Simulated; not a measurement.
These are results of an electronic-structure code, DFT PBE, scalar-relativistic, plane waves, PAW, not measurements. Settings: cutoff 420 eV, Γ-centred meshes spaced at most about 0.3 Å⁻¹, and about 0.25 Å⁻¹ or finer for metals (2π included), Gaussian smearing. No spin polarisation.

Temperature and zero-point effects are left out.

Two relaxed structures of SiPd₃Pt:

A.

```cif
data_structure
_symmetry_space_group_name_H-M 'Pm-3m'
_symmetry_Int_Tables_number 221
_cell_length_a 4.4475
_cell_length_b 4.4475
_cell_length_c 4.4475
_cell_angle_alpha 90.000
_cell_angle_beta 90.000
_cell_angle_gamma 90.000
_cell_volume 87.97
loop_
_atom_site_label
_atom_site_type_symbol
_atom_site_symmetry_multiplicity
_atom_site_Wyckoff_symbol
_atom_site_fract_x
_atom_site_fract_y
_atom_site_fract_z
_atom_site_occupancy
Si1 Si 1 b 0.50000 0.50000 0.50000 1
Pd1 Pd 3 c 0.00000 0.50000 0.50000 1
Pt1 Pt 1 a 0.00000 0.00000 0.00000 1
```

B.

```cif
data_structure
_symmetry_space_group_name_H-M 'Pm-3m'
_symmetry_Int_Tables_number 221
_cell_length_a 4.8595
_cell_length_b 4.8595
_cell_length_c 4.8595
_cell_angle_alpha 90.000
_cell_angle_beta 90.000
_cell_angle_gamma 90.000
_cell_volume 114.75
loop_
_atom_site_label
_atom_site_type_symbol
_atom_site_symmetry_multiplicity
_atom_site_Wyckoff_symbol
_atom_site_fract_x
_atom_site_fract_y
_atom_site_fract_z
_atom_site_occupancy
Si1 Si 1 a 0.00000 0.00000 0.00000 1
Pd1 Pd 3 c 0.00000 0.50000 0.50000 1
Pt1 Pt 1 b 0.50000 0.50000 0.50000 1
```

Question: Which arrangement of the elements on these sites is preferred, and by what margin?

Answer: A is lower, by 0.98 eV/atom. The two share one framework of sites and differ in which element sits where. A has the antiperovskite type, space group Pm-3m (No. 221), 17.6 Å³/atom and no gap on its mesh; B has the antiperovskite type, space group Pm-3m (No. 221), 23.0 Å³/atom and no gap. Counting Pd or Pt atoms around Si (for each partner element, those within 1.25 times its shortest distance or 1.15 times the sum of covalent radii, where it is the nearest in units of that sum or under 1.3; the shortest distance is added where it exceeds 1.18 times the sum of covalent radii), A has Si 6 and B has Si 12 from 3.4 Å. The denser one is the lower, and pressure would at first widen the difference. Even the lower one lies +0.23 eV/atom against the reference forms of the elements (uncorrected), so neither is stable at this level. In A, Si has 6 Pd at 2.22 Å; Pd has 2 Si at 2.22 Å, 4 Pt at 3.14 Å and 8 Pd at 3.14 Å; Pt is surrounded by 12 Pd at 3.14 Å. In B, Si has 12 Pd at 3.44 Å; around Pd lie 2 Pt at 2.43 Å, 4 Si at 3.44 Å and 8 Pd at 3.44 Å; around Pt lie 6 Pd at 2.43 Å. Both come from invented guesses.

Spin–orbit coupling, which can matter for Pt, is left out.
